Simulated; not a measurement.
# Two runs on SbAs

The cell is built from the zincblende type as a first guess.

First run: DFT, PBE, PAW with the program's default frozen-core files, scalar-relativistic.

```yaml
crystal:
  lattice:
    - [0.0, 3.1010058871, 3.1010058871]
    - [3.1010058871, 0.0, 3.1010058871]
    - [3.1010058871, 3.1010058871, 0.0]
  atoms:
    - { symbol: As, position: [0.0, 0.0, 0.0] }
    - { symbol: Sb, position: [0.25, 0.25, 0.25] }
kpoints:
  mp_grid: { grid: [9, 9, 9] }
scf:
  occupations: { method: fermi_dirac, width: 0.05 }
hamiltonian:
  xc: pbe
  pseudopotentials: { kind: paw }
output:
  forces: true
  stress: true
relax:
  f_tol: 0.005
  max_steps: 80
  cell: {}
```

Result: converged; relaxed volume 35.126 Å³/atom; 28 SCF iterations in all.

No spin–orbit coupling, which matters for the heavy atoms here.

A second input differs as follows:

```diff
@@ -11,7 +11,9 @@
 scf:
   occupations: { method: fermi_dirac, width: 0.05 }
+  max_iter: 75
 hamiltonian:
   xc: pbe
   pseudopotentials: { kind: paw }
+  hubbard: { sites: [{ species: As, l: f, u_eff: 30.0 }] }
 output:
   forces: true
```

What is wrong with it, and what does the program do?

The fault is a U on a shell that isn't there. The run refused before any iteration. The log ends:
```
Error: inconsistent input (hamiltonian.hubbard.sites[].l, hamiltonian.hubbard.sites[].shell): the file of As doesn't list 4f, and it can't be added: PBE doesn't bind the shell 4f of the free atom, whose level lies at +1.10 eV. Type an atom or ion with it (hamiltonian.pseudopotentials.projection_atoms), take another file or name another shell
```
